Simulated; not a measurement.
## KH2I3O: reading a single point

```
CELL_PARAMETERS angstrom
4.63014 0.21544 -0.07522
0.46761 10.10633 -0.00584
0.17591 0.00969 8.76844
ATOMIC_POSITIONS crystal
H 0.38772 0.78785 0.37274
H 0.88472 0.20873 0.87252
H 0.37429 0.65217 0.33650
H 0.87642 0.35139 0.83808
I 0.39030 0.02897 0.99961
I 0.88817 0.96875 0.50268
O 0.39789 0.73246 0.29702
O 0.89587 0.26569 0.78729
I 0.92298 0.45605 0.40531
I 0.42483 0.54780 0.90689
K 0.89701 0.76326 0.12123
K 0.39851 0.23608 0.62491
I 0.16663 0.24028 0.20179
I 0.66202 0.75875 0.70196
```

Level: PBE, collinear spin; 420 eV; 4×2×2 (shifted by 0.5, 0, 0 steps) mesh; fermi-dirac occupations (width 0.1 eV); the program, fixed geometry.

The state carries no moments; the state need not be the lowest.

**Question.** Which orbitals make up the band edges?

**Answer.** Within 0.7 eV of the edges, the states project mainly on I p (98 %) below the gap and on I p (95 %) above it.

**Question.** How is the charge shared?

**Answer.** Bader charges in e: K +0.85, H +0.57 to +0.60, I -0.41 to -0.03, O -1.24 to -1.19. In the mean K gives up most and O takes most.

**Question.** Is there a gap, and of what kind?

**Answer.** The gap on the k mesh is 1.60 eV; the mesh may miss the band edges, so the true gap of this level can be smaller.

**Question.** What is the formation energy?

**Answer.** -0.83 eV an atom against the elements' usual phases (free molecules for gases, crystals otherwise, with no correction for O₂ or N₂), so it is bound against them; other compounds may still compete. Relaxing would lower it.

**Question.** Where is the largest force?

**Answer.** The largest is on O7: 7.27 eV/Å, components (0.70, -0.47, -7.22). It makes 143° with the line to a nearest neighbour, H1 at 0.87 Å, pointing away from it.

**Question.** Is the cell too large or too small?

**Answer.** The pressure is 2.0 GPa (compression positive), so with the atoms held at these fractions the cell would first expand; the forces are large, so a full relaxation may end otherwise. The principal stresses 0.4, 1.8, 3.8 GPa differ, so its shape would change too.

Origin: a known structure type with other elements, at an estimated volume, so it need not be a known compound. Caveats: the input typed no starting moments; an odd or shifted mesh can miss the band edges, so this level's true gap may be smaller; no spin-orbit coupling, which can shift this gap by tenths of an eV; atoms or cell far from equilibrium.

The run behind this (14 atoms in its input) took 99 s on 2 threads (processor not recorded). The program was a development build.
